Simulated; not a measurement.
## Structure optimisation: yttrium, simple cubic

These are results of DFT, BLYP, plane waves (420 eV) with PAW, scalar-relativistic, not measurements. The PAW files were generated under PBE, with cores re-solved for the functional.

k-point mesh 10×10×10, Fermi-Dirac smearing 0.1 eV, no spin polarisation. Cell and atoms relax.

Starting structure:

```yaml
crystal:
  lattice:
    - [3.2912715962, 0.0, 0.0]
    - [0.0, 3.2912715962, 0.0]
    - [0.0, 0.0, 3.2912715962]
  atoms:
    - { symbol: "Y", position: [0.0, 0.0, 0.0] }
hamiltonian:
  xc: blyp
  pseudopotentials:
    kind: paw
    paw:
      "Y": "pseudopotentials/Y.paw"
basis:
  ecutwfc: 420
  fft_grid_basis: typed
kpoints:
  mp_grid: { grid: [10, 10, 10], shift: [0, 0, 0] }
magnetization:
  spin_polarized: false
scf:
  occupations: { method: fermi_dirac, width: 0.1 }
relax:
  max_steps: 60
  f_tol: 0.01
  cell: {}
output:
  write_density: true
  write_potential: true
  elf: true
  volumetric_format: npy
```

Problem. What cell does the relaxation end in?

Solution. Pm-3m with a = 3.322 Å; 36.68 Å³ per atom against 35.65 at the start (2.9 %).

Problem. How much energy does the relaxation gain?

Solution. 2.3 meV per atom.

Path of the relaxation (the plane waves are chosen anew near the end, which can shift the energy a little):

| step | E − E(final) (meV/atom) | V (Å³/atom) | P (GPa) | max force (eV/Å) |
| --- | --- | --- | --- | --- |
| 0 | 2.31 | 35.653 | 0.73 | 0.000 |
| 1 | 0.22 | 36.376 | 0.21 | 0.000 |
| 2 | 0.02 | 36.676 | 0.01 | 0.000 |
| 3 | 0.00 | 36.676 | 0.01 | 0.000 |

Time and hardware: the BLYP relaxation behind this needed 2.5 s of wall time on 2 threads of Arm Neoverse V1. Command: `dft run input.yaml --threads 2 --pin off --max-ram 5120MiB --backend cpu --events-out ev --progress --plain --runs-dir out`. The host was shared, and the program was a development build.
